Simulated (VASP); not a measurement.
## La2O3: relaxation of the atoms with PBEsol

La2O3, a slab with vacuum:

```
O La
1.0
     3.89457    0.00000    0.00000
    -1.94728    3.37280    0.00000
     0.00000    0.00000   30.42375
O La
9 6
Direct
  0.33333 0.66667 0.23008
  0.00000 0.00000 0.30080
  0.66667 0.33333 0.37152
  0.33333 0.66667 0.42928
  0.00000 0.00000 0.50000
  0.66667 0.33333 0.57072
  0.33333 0.66667 0.62848
  0.00000 0.00000 0.69920
  0.66667 0.33333 0.76992
  0.66667 0.33333 0.25200
  0.33333 0.66667 0.34960
  0.66667 0.33333 0.45120
  0.33333 0.66667 0.54880
  0.66667 0.33333 0.65040
  0.33333 0.66667 0.74800
```

The cell was built by a generator and needn't be a form met in nature.

```
Program                : VASP 6.6.1
Task                   : relaxation of the atoms
Functional             : PBEsol
Potentials or basis    : VASP PAW PBE potentials, release 64 (O, La)
Cutoff                 : 520 eV
k mesh                 : 8 × 8 × 1
Occupations            : gaussian, width 0.03 eV
Spin                   : no spin polarisation
Dipole correction      : yes
Further INCAR settings : ALGO = Normal; EDIFF = 1e-06; IBRION = 2; EDIFFG = -0.01; NSW = 90
```

```
Energy gained by relaxing    : 1.5 meV/atom
Ionic steps                  : 16
Largest force after relaxing : 0.009 eV/Å
Band gap on the k mesh       : 3.95 eV, indirect (least direct gap 4.00 eV)
```

Forces on the atoms (eV/Å):
```
O    0.000  0.000  0.004
O    0.000  0.000 -0.004
O    0.000  0.000  0.009
O    0.000  0.000  0.009
O    0.000  0.000  0.000
O    0.000  0.000 -0.009
O    0.000  0.000 -0.009
O    0.000  0.000  0.004
O    0.000  0.000 -0.004
La   0.000  0.000  0.004
La   0.000  0.000 -0.005
La   0.000  0.000  0.004
La   0.000  0.000 -0.004
La   0.000  0.000  0.005
La   0.000  0.000 -0.004
```

Step by step:
| step | energy change (eV) | largest force (eV/Å) | pressure (GPa) |
| --- | --- | --- | --- |
| 1 | 0.0000 | 0.4336 | -1.44 |
| 2 | -0.0194 | 0.1186 | -1.32 |
| 3 | -0.0201 | 0.0649 | -1.29 |
| 4 | -0.0210 | 0.0449 | -1.29 |
| 5 | -0.0214 | 0.0655 | -1.29 |
| 6 | -0.0219 | 0.0297 | -1.27 |
| 7 | -0.0219 | 0.0330 | -1.26 |
| 8 | -0.0220 | 0.0388 | -1.26 |
| 9 | -0.0223 | 0.0343 | -1.23 |
| 10 | -0.0223 | 0.0394 | -1.22 |
| 11 | -0.0223 | 0.0503 | -1.21 |
| 12 | -0.0225 | 0.0230 | -1.21 |
| 13 | -0.0225 | 0.0208 | -1.21 |
| 14 | -0.0226 | 0.0138 | -1.20 |
| 15 | -0.0226 | 0.0169 | -1.20 |
| 16 | -0.0227 | 0.0093 | -1.19 |

Final structure:
```cif
data_structure
_symmetry_space_group_name_H-M 'P 1'
_symmetry_Int_Tables_number 1
_cell_length_a 3.8946
_cell_length_b 3.8946
_cell_length_c 30.4238
_cell_angle_alpha 90.000
_cell_angle_beta 90.000
_cell_angle_gamma 120.000
_cell_volume 399.63
loop_
_atom_site_label
_atom_site_type_symbol
_atom_site_fract_x
_atom_site_fract_y
_atom_site_fract_z
_atom_site_occupancy
O1 O 0.33333 0.66667 0.23159 1
O2 O 0.00000 0.00000 0.30087 1
O3 O 0.66667 0.33333 0.37113 1
O4 O 0.33333 0.66667 0.42913 1
O5 O 0.00000 0.00000 0.50000 1
O6 O 0.66667 0.33333 0.57087 1
O7 O 0.33333 0.66667 0.62887 1
O8 O 0.00000 0.00000 0.69913 1
O9 O 0.66667 0.33333 0.76841 1
La1 La 0.66667 0.33333 0.25161 1
La2 La 0.33333 0.66667 0.34939 1
La3 La 0.66667 0.33333 0.45090 1
La4 La 0.33333 0.66667 0.54910 1
La5 La 0.66667 0.33333 0.65061 1
La6 La 0.33333 0.66667 0.74839 1
```

Levels at points of the mesh, in eV from the valence-band top:
| k point | band 57 | band 58 | band 59 | band 60 | band 61 | band 62 | band 63 | band 64 |
| --- | --- | --- | --- | --- | --- | --- | --- | --- |
| (0.00, 0.00, 0.00) | -0.29 | -0.27 | -0.27 | -0.24 | 4.23 | 4.26 | 4.43 | 4.57 |
| (0.50, 0.00, 0.00) | -0.26 | -0.26 | -0.25 | -0.06 | 3.95 | 4.15 | 4.37 | 4.78 |

Wall time 21 min on 4 MPI ranks on Intel(R) Xeon(R) 6975P-C (Granite Rapids), on a shared host, peak memory 0.71 GiB a rank.

Caveat: the PAW data sets were made with another functional, which shifts forces and pressure a little; spin-orbit coupling is left out, which moves the levels of the heavy elements. PBEsol gaps usually lie below the measured ones, often by a third to a half.
